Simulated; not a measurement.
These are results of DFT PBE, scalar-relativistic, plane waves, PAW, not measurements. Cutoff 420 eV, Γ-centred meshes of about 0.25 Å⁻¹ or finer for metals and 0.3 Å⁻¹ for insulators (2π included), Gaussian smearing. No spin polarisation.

Temperature and zero-point effects are left out.

Compare these two cells of Ca₅SnN, each relaxed at this level.

A.

```cif
data_structure
_symmetry_space_group_name_H-M 'Cm'
_symmetry_Int_Tables_number 8
_cell_length_a 12.5327
_cell_length_b 4.9918
_cell_length_c 8.2326
_cell_angle_alpha 90.000
_cell_angle_beta 119.977
_cell_angle_gamma 90.000
_cell_volume 446.14
loop_
_atom_site_label
_atom_site_type_symbol
_atom_site_symmetry_multiplicity
_atom_site_Wyckoff_symbol
_atom_site_fract_x
_atom_site_fract_y
_atom_site_fract_z
_atom_site_occupancy
Ca1 Ca 2 a 0.10908 0.00000 0.27235 1
Ca2 Ca 2 a 0.38613 0.00000 0.85728 1
Ca3 Ca 2 a 0.79137 0.00000 0.55138 1
Ca4 Ca 2 a 0.74417 0.00000 0.05520 1
Ca5 Ca 2 a 0.96851 0.50000 0.51555 1
Sn1 Sn 2 a 0.08267 0.00000 0.83822 1
N1 N 2 a 0.79559 0.50000 0.53503 1
```

B.

```cif
data_structure
_symmetry_space_group_name_H-M 'P3m1'
_symmetry_Int_Tables_number 156
_cell_length_a 3.6896
_cell_length_b 3.6896
_cell_length_c 17.9924
_cell_angle_alpha 90.000
_cell_angle_beta 90.000
_cell_angle_gamma 120.000
_cell_volume 212.11
loop_
_atom_site_label
_atom_site_type_symbol
_atom_site_symmetry_multiplicity
_atom_site_Wyckoff_symbol
_atom_site_fract_x
_atom_site_fract_y
_atom_site_fract_z
_atom_site_occupancy
Ca1 Ca 1 b 0.33333 0.66667 0.47778 1
Ca2 Ca 1 c 0.66667 0.33333 0.66397 1
Ca3 Ca 1 b 0.33333 0.66667 0.04472 1
Ca4 Ca 1 c 0.66667 0.33333 0.18247 1
Ca5 Ca 1 a 0.00000 0.00000 0.84437 1
Sn1 Sn 1 a 0.00000 0.00000 0.33744 1
N1 N 1 a 0.00000 0.00000 0.10927 1
```

Question: Which would you expect to be lower, and how large is the difference?

Answer: A is lower, by 52 meV/atom. A has space group Cm (No. 8), 31.9 Å³/atom and no gap on its mesh; B has space group P3m1 (No. 156), 30.3 Å³/atom and no gap. Counting Ca or Sn atoms around N (for each partner element, those within 1.25 times its shortest distance or 1.15 times the sum of covalent radii, where it is the nearest in units of that sum or under 1.3), A has N 5 and B has N 6. The lower one is the more open, so pressure narrows the difference. Both come from trial cells of a structure search.

A magnetic state wasn't ruled out in cells without spin, among them Cm, P3m1. With atoms moved at random, A and B came back.

Wall times, where recorded: PBE cell relaxation (2 runs, 7 atoms), 3.5 to 7.2 min each on one thread; PBE phonon run, 18 min on 3 threads. They ran on Intel Xeon at 2.7 GHz. Launch command of the longest: `dft run input.yaml --threads 3 --pin off --max-ram 7680MiB --backend cpu --events-out ev --progress --plain --runs-dir out`. Each time covers all that its run computed. The hosts were shared, and the program was a development build.
